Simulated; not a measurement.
**MnO2, relaxation**

The command:

```bash
dft run input.yaml --threads 2 --pin off --max-ram 4096MiB --backend cpu --events-out ev --progress --plain --runs-dir out
```

input.yaml:

```yaml
crystal:
  lattice:
    - [4.45199725, 0.0, 0.0]
    - [0.0, 4.45199725, 0.0]
    - [0.0, 0.0, 2.92652786]
  atoms:
    - { symbol: Mn, position: [0.0, 0.0, 0.0], spin: -0.11 }
    - { symbol: Mn, position: [0.5, 0.5, 0.5], spin: 0.11 }
    - { symbol: O, position: [0.304, 0.304, 0.0] }
    - { symbol: O, position: [0.696, 0.696, 0.0] }
    - { symbol: O, position: [0.804, 0.196, 0.5] }
    - { symbol: O, position: [0.196, 0.804, 0.5] }
kpoints:
  mp_grid: { grid: [5, 5, 8], shift: [0, 0, 0] }
magnetization:
  spin_polarized: true
scf:
  occupations: { method: gaussian, width: 0.045 }
  lower_state_search: "off"
hamiltonian:
  pseudopotentials: { kind: paw }
  xc: pbe
basis:
  ecutwfc: 420
  fft_grid_basis: typed
relax:
  max_steps: 60
  cell: { p_target: 20.0 }
  f_tol: 0.03
output:
  forces: true
  stress: true
  eigenvalues: true
  bader: true
  populations: true
  elf: true
  write_potential: true
  volumetric_format: npy
  dos:
    e_range: [-12, 8]
    de: 0.05
    projected: { site_lists: { Mn: [Mn], O: [O] } }
checkpoint:
  read: saved_state
```

Origin of the cell: a known structure type with other elements, at an estimated volume, so it need not be a known compound.

The saved state is a converged single point of the same cell, with its larger moments on Mn1 down, Mn2 up.

Steps («new basis» is an SCF on plane waves selected anew at the same cell):

| step | ΔH (meV/atom) | max force component (eV/Å) | P (GPa) | volume (Å³) | SCF iterations | step was |
| --- | --- | --- | --- | --- | --- | --- |
| 1 | 0.0 | 0.176 | -7.42 | 58.00 | 9 | accepted |
| 2 | -80.1 | 0.031 | 8.96 | 54.24 | 9 | accepted |
| 3 | -94.0 | 0.027 | 21.94 | 51.97 | 9 | accepted |
| 4 | -94.0 | 0.009 | 19.93 | 52.30 | 7 | accepted |
| 5 | -94.1 | 0.000 | 19.99 | 52.28 | 6 | accepted |
| 6 | -91.1 | 0.000 | 19.29 | 52.28 | 10 | new basis |
| 7 | -91.2 | 0.000 | 20.00 | 52.17 | 5 | accepted |
| 8 | -91.1 | 0.000 | 19.99 | 52.17 | 8 | new basis |

Step 1, with forces in eV/Å:

```xyz
6
Lattice="4.452 0.000 0.000 0.000 4.452 0.000 0.000 0.000 2.927" Properties=species:S:1:pos:R:3:forces:R:3 pbc="T T T" step=1
Mn    0.000    0.000    0.000    0.000    0.000    0.000
Mn    2.226    2.226    1.463    0.000    0.000    0.000
O     1.353    1.353    0.000    0.176    0.176    0.000
O     3.099    3.099    0.000   -0.176   -0.176    0.000
O     3.579    0.873    1.463    0.176   -0.176    0.000
O     0.873    3.579    1.463   -0.176    0.176    0.000
```

Step 2, with forces in eV/Å:

```xyz
6
Lattice="4.351 0.000 0.000 0.000 4.351 0.000 0.000 0.000 2.865" Properties=species:S:1:pos:R:3:forces:R:3 pbc="T T T" step=2
Mn    0.000    0.000    0.000    0.000    0.000    0.000
Mn    2.176    2.176    1.433    0.000    0.000    0.000
O     1.322    1.322    0.000    0.031    0.031    0.000
O     3.029    3.029    0.000   -0.031   -0.031    0.000
O     3.497    0.854    1.433    0.031   -0.031    0.000
O     0.854    3.497    1.433   -0.031    0.031    0.000
```

Step 3, with forces in eV/Å:

```xyz
6
Lattice="4.297 0.000 0.000 0.000 4.297 0.000 0.000 0.000 2.815" Properties=species:S:1:pos:R:3:forces:R:3 pbc="T T T" step=3
Mn    0.000    0.000    0.000    0.000    0.000    0.000
Mn    2.148    2.148    1.407    0.000    0.000    0.000
O     1.302    1.302    0.000   -0.027   -0.027    0.000
O     2.995    2.995    0.000    0.027    0.027    0.000
O     3.450    0.847    1.407   -0.027    0.027    0.000
O     0.847    3.450    1.407    0.027   -0.027    0.000
```

Step 6, with forces in eV/Å:

```xyz
6
Lattice="4.311 0.000 0.000 0.000 4.311 0.000 0.000 0.000 2.813" Properties=species:S:1:pos:R:3:forces:R:3 pbc="T T T" step=6
Mn    0.000    0.000    0.000    0.000    0.000    0.000
Mn    2.155    2.155    1.407    0.000    0.000    0.000
O     1.305    1.305    0.000    0.000    0.000    0.000
O     3.006    3.006    0.000    0.000    0.000    0.000
O     3.460    0.850    1.407    0.000    0.000    0.000
O     0.850    3.460    1.407    0.000    0.000    0.000
```

Step 8, with forces in eV/Å:

```xyz
6
Lattice="4.308 0.000 0.000 0.000 4.308 0.000 0.000 0.000 2.811" Properties=species:S:1:pos:R:3:forces:R:3 pbc="T T T" step=8
Mn    0.000    0.000    0.000    0.000    0.000    0.000
Mn    2.154    2.154    1.406    0.000    0.000    0.000
O     1.304    1.304    0.000    0.000    0.000    0.000
O     3.004    3.004    0.000    0.000    0.000    0.000
O     3.458    0.850    1.406    0.000    0.000    0.000
O     0.850    3.458    1.406    0.000    0.000    0.000
```

- Enthalpy lowered by: 91.1 meV/atom
- Volume change: -10.07 %
- Final pressure: 19.99 GPa
- Relaxation steps listed: 8
- Gap on the mesh: none (metal)
- Site moments at the end (small spheres, which read low): Mn1 -2.1, Mn2 +2.1 μB
- Total moment: 0.00 μB

Caveats: the relaxation held the start's symmetry, so the end may be a saddle point.

The run took 64 s on 2 threads of Arm Neoverse V2 (shared host), peak memory 0.44 GiB, from a saved density.
